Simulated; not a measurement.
**CdO: a single-point run**

Aim: a sound single-point run of CdO. The structure is shown as the input types it. The cell is built on a prototype (zincblende) and needn't be the phase found in nature.

Program: an electronic-structure code. Level of theory: density functional or hybrid calculation with the settings of its input, plane waves (as first typed). These are calculated values, not measurements.

1 further run of the same task is left out (it didn't finish).

## (1) The starting structure

Symmetry: F-43m, No. 216, cubic system. The conventional cell has a = 5.071 Å, b = 5.071 Å, c = 5.071 Å, α = 90.00°, β = 90.00°, γ = 90.00°. Cd (site symmetry -43m) is surrounded by 4 O at 2.20 Å. Around O (site symmetry -43m) lie 4 Cd at 2.20 Å.

As a file:

```
Cd O
1.0
     0.00000    2.53572    2.53572
     2.53572    0.00000    2.53572
     2.53572    2.53572    0.00000
Cd O
1 1
Direct
  0.00000 0.00000 0.00000
  0.25000 0.25000 0.25000
```

## (2) Input and run

File input.yaml:

```yaml
crystal:
  lattice:
    - [0.0, 2.535717771, 2.535717771]
    - [2.535717771, 0.0, 2.535717771]
    - [2.535717771, 2.535717771, 0.0]
  atoms:
    - { symbol: Cd, position: [0.0, 0.0, 0.0] }
    - { symbol: O, position: [0.25, 0.25, 0.25] }
kpoints:
  mp_grid: { grid: [4, 4, 4] }
hamiltonian:
  xc: hse06
scf:
  occupations: { method: fermi_dirac, width: 0.02 }
  n_extra_bands: 4
  max_iter: 51
output:
  forces: true
  stress: true
  eigenvalues: true
basis:
  ecutwfc: 80
```

Run with:

```sh
dft run input.yaml --threads 4 --pin off --max-ram 3686MiB --backend cpu --events-out ev --progress --plain --runs-dir out
```

Output (excerpt; [...] marks lines left out):

```text
Warning: basis.ecutwfc = 80 eV is below the records' recommended 420 eV, and the density's cutoff is lower with it unless basis.ecutrho_ratio is high enough to keep the records' density cutoff: compare with a run at a higher cutoff
Warning: output.stress: scf.convergence.dr2_threshold = 1e-7 eV (the SCF's general default) is looser than the 2e-10 eV advised for a printed stress (1e-10 eV for each atom of the cell: 2). What an SCF threshold leaves in a stress goes as its square root, and in the free energy as the [...]
Warning: output.stress: scf.exx.energy_threshold = 1e-6 eV is looser than the 2e-8 eV advised for a stress under a hybrid functional (1e-8 eV for each atom of the cell: 2). Every SCF of the exchange loop can meet its threshold on dr2 while the loop round them stops early: no threshold on [...]
Warning: RAYON_NUM_THREADS=4 ignored (pool sized by the plan → 4); use --threads N
scf.n_extra_bands = 4 over 13 filled bands (N_el = 26.0): the run solves 17 bands
[...]
Pseudopotentials: kind: paw
Pseudopotential: Cd, paw, valence charge 20, recommended cutoff 420 eV (normal), Cd.paw
Pseudopotential: O, paw, valence charge 6, recommended cutoff 420 eV (normal), O.paw
Functional definition: HSE06
[...]
Crystal: 2 atoms, lattice volume = 32.609 Å³
Basis set: ecut = 80 eV, 59 PW (Γ), exchange–correlation on 24×24×24 points (8 copies of the dense FFT grid, shifted against one another)
Bands: 17, of which v1, the nominal top of the filled ones, is band 13 counted from 1 (12 counted from 0)
Symmetry: 24 space group operations
Space group: F-43m (ITA 216), of the structure as read, at distance tolerance 3.2e-5 Å
k-points: 8 of 64 (time reversal used)
[...]
SCF iter   1: F=—  HF=-8476.477097 eV  |F-HF|=—  |Δ(HF+E_count)|=         —  Δρ=1.46e0  dr2=5.71e2  ethr=1.77e-3  ⟨swp⟩=5.9  Hψ=533  notcnv=0  trunc=4
[...]
Frozen-core exchange: fock
[...]
SCF 2 stopped early in 4 iterations: F = -8095.615335 eV  dr2 = 9.44e-7
hybrid outer 1: dexx = +3.580e-3 eV, tail = 2.29e-5 eV
[...]
Frozen-core exchange: fock
[...]
SCF iter   3: F=-8095.615170 eV  HF=-8095.615170 eV  |F-HF|=2.27e-9  |Δ(HF+E_count)|=   7.64e-9  Δρ=3.22e-6  dr2=3.32e-9  ethr=2.08e-10  ⟨swp⟩=3.0  Hψ=271  notcnv=0
[...]
hybrid outer 2: dexx = +2.507e-7 eV, tail = 1.49e-8 eV, Δε = 7.88e-3 eV (about 2.34e-4 eV left of the loop's levels)
hybrid SCF converged: 2 outer / 7 inner (+8 warm-up), last move |dexx| = 2.51e-7 eV, tail = 1.49e-8 eV
Stability not checked: this state was not tested for a lower state beside it, because the functional holds exact exchange (a hybrid, or Hartree-Fock), whose exchange loop this test does not read (fock_operator; see scf.lower_state_search)
Free energy (F): -8095.615170 eV
Frozen-core exchange: fock
[...]
E sigma→0 (E₀):  -8095.613999 eV
Entropy (-TS):   -0.002343 eV (-1.172 meV/atom)
Fermi energy:    13.737908 eV
[...]
--- Forces (eV/Å), atoms counted from 1 ---
  atom   1  Cd    -0.00000000     0.00000000     0.00000000
  atom   2  O     -0.00000000    -0.00000000    -0.00000000
[...]
--- Stress (GPa, compression-positive) ---
     -240.360994      -0.000000      -0.000000
       -0.000000    -240.360994       0.000000
       -0.000000       0.000000    -240.360994
  P = ⅓ Tr σ = -240.3610 GPa (-2403.610 kbar)
--- Band table (eV; the first three rows and the last of 8) ---
  k-point 0: bands = ["-148.8510", "-101.4792", "-101.4792", "-101.4792", "-16.5461", "-4.8738", "-4.8738", "-4.8738", "-0.5985", "-0.5985", "7.4971", "13.3242", "13.3242", "13.3242", "27.4746", "27.4746", "27.4746"]
[...]
```

Run time: 1.3 s. Hardware: 4 threads of an Arm CPU, shared host; peak memory 0.33 GiB.

## (3) Checking the result

The program finished normally, with warnings (cutoff below recommended, filled band counts differ across k points, stress exchange threshold loose). It gives a pressure of -240 GPa, which is large.

In the input, basis.ecutwfc is 80. With so few plane waves the basis is incomplete by a wide margin. The potentials' recommended cutoff is 420 eV.

To check: delete basis.ecutwfc (the default then holds).

## (4) A check with that setting changed

Other changes include scf.max_iter.

input.yaml: that of step 2 with these lines changed.

```diff
@@ -15,3 +15,2 @@
   n_extra_bands: 4
-  max_iter: 51
 output:
@@ -20,3 +19 @@
   eigenvalues: true
-basis:
-  ecutwfc: 80
```

Run with:

```sh
dft run input.yaml --threads 4 --pin off --max-ram 3686MiB --backend cpu --events-out ev --progress --plain --runs-dir out
```

The main lines of its log:

```text
[...]
Basis set: ecut = 420 eV, 609 PW (Γ), exchange–correlation on 48×48×48 points (8 copies of the dense FFT grid, shifted against one another)
[...]
k-points: 8 of 64 (time reversal used)
[...]
SCF iter   1: F=—  HF=-8821.378951 eV  |F-HF|=—  |Δ(HF+E_count)|=         —  Δρ=1.34e-3  dr2=3.60e-4  ethr=1.77e-3  ⟨swp⟩=8.1  Hψ=591  notcnv=0
preconditioner: auto → none  [insulator: Δε(μ)=2.135 eV  Ē_g=14.575 eV  σ=0.020 eV  W_gap=0.67  n_scr=14 (ndim 8)  ℏωp=27.6 eV  f_vac=0.133  D(μ)=1.04/eV (n_scr^D=8)]
[...]
SCF iter   2: F=—  HF=-8821.379133 eV  |F-HF|=—  |Δ(HF+E_count)|=   1.82e-4  Δρ=4.64e-4  dr2=3.32e-5  ethr=1.27e-7  ⟨swp⟩=2.0  Hψ=659  notcnv=0
[...]
SCF iter   6: F=—  HF=-8824.798355 eV  |F-HF|=—  |Δ(HF+E_count)|=   1.76e-7  Δρ=1.39e-5  dr2=5.01e-8  ethr=1.55e-10  ⟨swp⟩=4.0  Hψ=372  notcnv=0
SCF iter   7: F=-8824.798355 eV  HF=-8824.798355 eV  |F-HF|=6.11e-10  |Δ(HF+E_count)|=   1.20e-8  Δρ=1.76e-6  dr2=8.55e-9  ethr=1.53e-10  ⟨swp⟩=3.0  Hψ=306  notcnv=0
[...]
Free energy (F): -8824.798355 eV
[...]
E sigma→0 (E₀):  -8824.798355 eV
Fermi energy:    8.445561 eV
[...]
  P = ⅓ Tr σ = 0.2701 GPa (2.701 kbar)
[...]
```

It took 3 s on 4 threads of an Arm CPU, shared host; peak memory 0.5 GiB.

```
       run     ending    energy change  pressure (GPa)  gap (eV)  force (eV/Å)  cycles   time
 first try  converged  +364.59 eV/atom          -240.4      0.00          0.00      15  1.3 s
second try  converged                0             0.3      1.01          0.00      22    3 s
```

## (5) Results

| quantity | value |
| --- | --- |
| first try | converged, 15 SCF cycles |
| fault in the input | cutoff far too low |
| second try | converged, 22 SCF cycles |
| energy (zero set by the potentials) | -8824.7984 eV |
| pressure | 0.27 GPa |
| gap on the mesh | 1.01 eV |
| largest force | 0.000 eV/Å |

Both runs converge, but the first lies +364.59 eV/atom from the second; on mending, the pressure goes from -240.4 to 0.3 GPa, a gap of 1.01 eV opens on the mesh. The second, on usual settings, is the one to trust of the two, though its own convergence isn't tested here.
